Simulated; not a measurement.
## Polymorphs of Mg3Te

Method: DFT PBE, scalar-relativistic, plane waves, PAW. All cells share a 420 eV cutoff and Γ-centred k meshes spaced at most about 0.3 Å⁻¹ (about 0.25 or finer for metals, 2π included). No spin polarisation.

The zero of energy is the elements' standard structures at the same level; no fitted shifts are applied.

Temperature and zero-point effects are left out. The comparison covers the computed candidates alone. The k mesh leaves some 4 meV/atom of noise in the energy of each metallic cell. Spin–orbit coupling, which can matter for Te, is left out. The reference form of Te is held partly by dispersion forces, which this level lacks.

Invented guesses were relaxed alike, and ends that match in structure were merged. ΔE counts from the first row. Coordination counts Mg atoms around Te (those within 1.25 times the shortest such distance or 1.15 times the sum of covalent radii, 1.27 where that leaves under three; a plus sign parts nearer from farther groups). The ends were matched against large subsets of the Crystallography Open Database and the Materials Project, so a missing match doesn't prove that a structure is unreported.

```csv
#,reached from,type and space group,atoms,Å³/atom,coordination,ΔE (meV/atom),gap on mesh (eV),in databases
1,Ti3Ag type (P4/mmm),P4/mmm (No. 123),4,24.6,Te 12,0,0.00,no match
2,Ca3Sn type (Pm-3m),"Cu3Au (L1_2), Pm-3m (No. 221)",4,24.6,Te 12,1,0.00,no match
3,Re3N type (P-6m2),P-6m2 (No. 187),4,28.3,Te 6,13,0.00,no match
4,Na3Ge type (Fm-3m),"BiF3 (D0_3), Fm-3m (No. 225)",4,25.4,Te 8+6,127,0.00,no match
5,random cell,P6/mmm (No. 191),8,33.2,Te 1+7,188,0.00,no match
6,Na3As type (P6_3/mmc),"Na3As, P6_3/mmc (No. 194)",8,27.0,Te 5+6,196,0.00,no match
7,Sb3Au type (Im-3m),Im-3m (No. 229),4,29.0,Te 6,245,0.00,no match
8,random cell,"anti-ReO3, Pm-3m (No. 221)",4,49.0,Te 6,721,0.00,no match
```

The first two are tied within the noise. The first: Space group P4/mmm (No. 123), tetragonal, a = 4.757 Å, c = 4.340 Å. Mg on a site of symmetry mmm is surrounded by 4 Te at 3.22 Å and 8 Mg at 3.22–3.36 Å; Mg on a site of symmetry 4/mmm is surrounded by 8 Mg at 3.22 Å and 4 Te at 3.36 Å; Te has 12 Mg at 3.22–3.36 Å. Its energy over the elements is −0.15 eV/atom. A negative formation energy is needed for stability but isn't enough: competing phases decide. An observed structure of this formula, if there is one, may be missing.

```
Mg Te
1.0
     4.75742    0.00000    0.00000
     0.00000    4.75742    0.00000
     0.00000    0.00000    4.33985
Mg Te
3 1
Direct
  0.00000 0.50000 0.50000
  0.50000 0.00000 0.50000
  0.50000 0.50000 0.00000
  0.00000 0.00000 0.00000
```

The second: Space group Pm-3m (No. 221), cubic, a = 4.618 Å. Around Mg lie 4 Te at 3.27 Å and 8 Mg at 3.27 Å; Te is surrounded by 12 Mg at 3.27 Å. Counting Mg atoms around Te, the first and the second both have Te 12. The first is the arrangement of the second in a distorted form. Cells relaxed within their symmetry can be saddle points.

```cif
data_structure
_symmetry_space_group_name_H-M 'P 1'
_symmetry_Int_Tables_number 1
_cell_length_a 4.6182
_cell_length_b 4.6182
_cell_length_c 4.6182
_cell_angle_alpha 90.000
_cell_angle_beta 90.000
_cell_angle_gamma 90.000
_cell_volume 98.49
loop_
_atom_site_label
_atom_site_type_symbol
_atom_site_fract_x
_atom_site_fract_y
_atom_site_fract_z
_atom_site_occupancy
Mg1 Mg 0.00000 0.50000 0.50000 1
Mg2 Mg 0.50000 0.00000 0.50000 1
Mg3 Mg 0.50000 0.50000 0.00000 1
Te1 Te 0.00000 0.00000 0.00000 1
```
